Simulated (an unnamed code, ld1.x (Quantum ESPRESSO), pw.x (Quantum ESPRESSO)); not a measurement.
## tungsten (W): does the TM potential hold in the solid?

```json
{
 "Element": "tungsten (W)",
 "Generator": "ld1.x (Quantum ESPRESSO) 7.5",
 "Type": "norm-conserving Troullier–Martins (Kleinman–Bylander form)",
 "Functional": "PBE",
 "Relativity": "scalar-relativistic",
 "Frozen core": "[Xe] 4f14",
 "Valence charge": "6",
 "Reference configuration": "5d4 6s1 6p1",
 "Partial waves": "6s (bound): rc 2.65 bohr; 5d (bound): rc 1.80 bohr; 6p (bound): rc 3.45 bohr",
 "Local potential": "the p channel",
 "Core correction": "Bessel-smoothed model core inside 1.65 bohr"
}
```

Atomic tests: cutoffs needed: 30 Ry and 35 Ry (the cutoffs (Ry, on a coarse ladder) from which the occupation-weighted sum of valence levels, in a spherical-Bessel basis at the reference potential, stays within 10 and 1 mRy of its value at 400 Ry); ghost test: no extra level below or beside the all-electron valence levels (s, d, p, f tested) (spherical-Bessel basis up to 400 Ry, 20 bohr box); configuration tests: 1 of 7 tests not solved or not reliable.

Crystal test: diamond W in pw.x 7.5, no spin, 8³ k-points, Fermi–Dirac smearing 0.01 Ry, cutoffs 50/200 Ry. The reference is all-electron LAPW (unnamed code) with the same functional, mesh and smearing; V0 and B0 come from Birch–Murnaghan fits to the pressures at five volumes. Errors are pseudo minus all-electron; Δ is the rms difference of the E(V) curves that follow from these fits, minima aligned, over ±6 % about the mean V0. Mesh and smearing are coarse, so the numbers serve the comparison and aren't converged zero-temperature values; the lattice is a test structure that the element need not adopt.

All-electron: a0 = 5.834 Å (V0 = 24.82 Å³/atom), B0 = 119.3 GPa.

How far does the potential miss the all-electron equation of state?

mean pressure error (GPa): +15.37. The pressure does not cross zero within the volumes sampled, so no fit is given. The largest radius (3.45 bohr) exceeds half the bond length (2.39 bohr), so the spheres overlap, which is one possible source of error among others. This is a poor potential for the solid. Atomic configuration tests: 1 of 7 tests not solved or not reliable.

```csv
V (Å³/atom),P all-electron (GPa),P pseudo (GPa)
23.598,6.65,24.84
24.219,3.09,19.70
24.840,-0.08,15.13
25.461,-2.88,11.09
26.082,-5.37,7.49
```

At the middle volume, how do free energy and pressure move when the wave cutoff is lowered (ecutrho kept at four times it)?

```csv
cutoff (Ry),shift of F (meV/atom),shift of P (GPa)
22,+920.6,-25.77
30,+65.6,-3.21
40,+1.6,+0.06
```

The run at the middle volume (29 k-points, 8 iterations) took about 11 s on one core of a shared host (Neoverse-V1, 32 threads, 247 GiB, load 20).
